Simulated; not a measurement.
Input and command of a calculation (plane waves; scalar-relativistic PAW potentials unless the input names others):

```yaml
crystal:
  lattice:
    - [4.7894508985, 0.0, 0.0]
    - [-2.3947254493, 4.1477861483, 0.0]
    - [0.0, 0.0, 4.7397454812]
  atoms:
    - { symbol: S, position: [0.0, 0.0, 0.0] }
    - { symbol: Au, position: [0.0, 0.0, 0.5] }
    - { symbol: Au, position: [0.3333333333, 0.6666666667, 0.0] }
    - { symbol: Au, position: [0.6666666667, 0.3333333333, 0.0] }
basis:
  ecutwfc: 420
kpoints:
  mp_grid: { grid: [12, 12, 10], shift: [0.5, 0.5, 0.5] }
hamiltonian:
  xc: pbe
scf:
  occupations: { method: gaussian, width: 0.1 }
  mixing: { algorithm: msr1, beta: 0.1 }
output:
  forces: true
  eigenvalues: true
  stress: true
```

```bash
dft run input.yaml --threads 1 --pin off --max-ram 2560MiB --backend cpu --events-out ev --progress --plain --runs-dir out
```

Abridged log:
```
Warning: crystal.symmetry: narrowed to the stabiliser of the k-point mesh — unitary ops 24 → 8; excluded 16 operations that carry a point of the 12×12×10 mesh (shift [0.5, 0.5, 0.5]) off the mesh (the run samples exactly the mesh kpoints.mp_grid names, as under crystal.symmetry.detect: false, and its converged state has the mesh's symmetry, not the crystal's; ε∞, the Born charges and the force constants of a linear response (`dielectric:` by the response, `phonons.method: dfpt`) are averaged over those of the crystal's operations that the state keeps within a tolerance, where `mesh_tensors`, ` ...
Basis set: ecut = 420 eV, 1803 PW (Γ), exchange–correlation on 72×72×64 points (8 copies of the dense FFT grid, shifted against one another)
Bands: 38, of which v1, the nominal top of the filled ones, is band 32 counted from 1 (31 counted from 0)
Symmetry: 8 space group operations
k-points: 210 of 1440
SCF iter   1: F=—  HF=-40348.293462 eV  |F-HF|=—  |Δ(HF+E_count)|=         —  Δρ=5.42e-3  dr2=3.91e-2  ethr=1.77e-3  ⟨swp⟩=5.9  Hψ=31275  notcnv=0
SCF iter   2: F=—  HF=-40348.292730 eV  |F-HF|=—  |Δ(HF+E_count)|=   7.32e-4  Δρ=4.87e-3  dr2=3.24e-2  ethr=6.20e-5  ⟨swp⟩=1.1  Hψ=9684  notcnv=0
SCF iter   3: F=—  HF=-40348.286778 eV  |F-HF|=—  |Δ(HF+E_count)|=   5.95e-3  Δρ=1.74e-3  dr2=2.39e-3  ethr=5.14e-5  ⟨swp⟩=2.1  Hψ=11362  notcnv=0
SCF iter   4: F=—  HF=-40348.286097 eV  |F-HF|=—  |Δ(HF+E_count)|=   6.81e-4  Δρ=7.22e-4  dr2=5.46e-4  ethr=3.80e-6  ⟨swp⟩=2.2  Hψ=12542  notcnv=0
SCF iter   5: F=—  HF=-40348.285973 eV  |F-HF|=—  |Δ(HF+E_count)|=   1.25e-4  Δρ=2.93e-4  dr2=8.97e-5  ethr=8.67e-7  ⟨swp⟩=2.2  Hψ=11176  notcnv=0
SCF iter   6: F=—  HF=-40348.285921 eV  |F-HF|=—  |Δ(HF+E_count)|=   5.17e-5  Δρ=5.99e-5  dr2=5.29e-6  ethr=1.42e-7  ⟨swp⟩=2.0  Hψ=11651  notcnv=0
SCF iter   7: F=—  HF=-40348.285920 eV  |F-HF|=—  |Δ(HF+E_count)|=   9.52e-7  Δρ=1.90e-5  dr2=3.52e-7  ethr=8.40e-9  ⟨swp⟩=2.0  Hψ=11742  notcnv=0
SCF iter   8: F=-40348.285920 eV  HF=-40348.285920 eV  |F-HF|=5.30e-9  |Δ(HF+E_count)|=   7.78e-8  Δρ=3.54e-6  dr2=1.11e-8  ethr=1.59e-10  ⟨swp⟩=8.7  Hψ=32567  notcnv=0
SCF 1 converged in 8 iterations: F = -40348.285920 eV  dr2 = 1.11e-8
SCF converged after 8 iterations
Free energy (F): -40348.285920 eV
Harris-Foulkes:  -40348.285920 eV  (|F-HF|=5.30e-9)
Internal energy: -40348.276091 eV  (E = F + TS)
E sigma→0 (E₀):  -40348.281006 eV
Entropy (-TS):   -0.009829 eV (-2.457 meV/atom)
Fermi energy:    11.367631 eV
--- Forces (eV/Å), atoms counted from 1 ---
  atom   1  S      0.00000000     0.00000000     0.00000000
  atom   2  Au     0.00000000     0.00000000     0.00000000
  atom   3  Au     0.01532922    -0.00885033     0.00000000
  atom   4  Au    -0.01532922     0.00885033     0.00000000
--- Stress (GPa, compression-positive) ---
       -0.199251       0.011527       0.000000
        0.011527      -0.185940       0.000000
        0.000000       0.000000       0.437034
  P = ⅓ Tr σ = 0.0173 GPa (0.173 kbar)
```

Apart from outputs, empty bands and the relaxation, which only the reference makes, the input differs from a reference run on usual settings in scf.mixing.algorithm: not typed → "msr1"; scf.mixing.beta: not typed → 0.1; kpoints.mp_grid.shift: not typed → [0.5, 0.5, 0.5]. The reference, at the same geometry, ended its own course with pressure 0.00 GPa, largest force 0.000 eV/Å, no gap on the mesh. This run converged in 8 SCF iterations with an energy at zero smearing 1.00 meV/atom above the reference's, pressure 0.02 GPa, largest force 0.018 eV/Å, no gap on the mesh.

The run took 30 s on 1 thread of Intel(R) Xeon(R) Platinum 8488C (Sapphire Rapids), on a shared host, peak memory 0.74 GiB.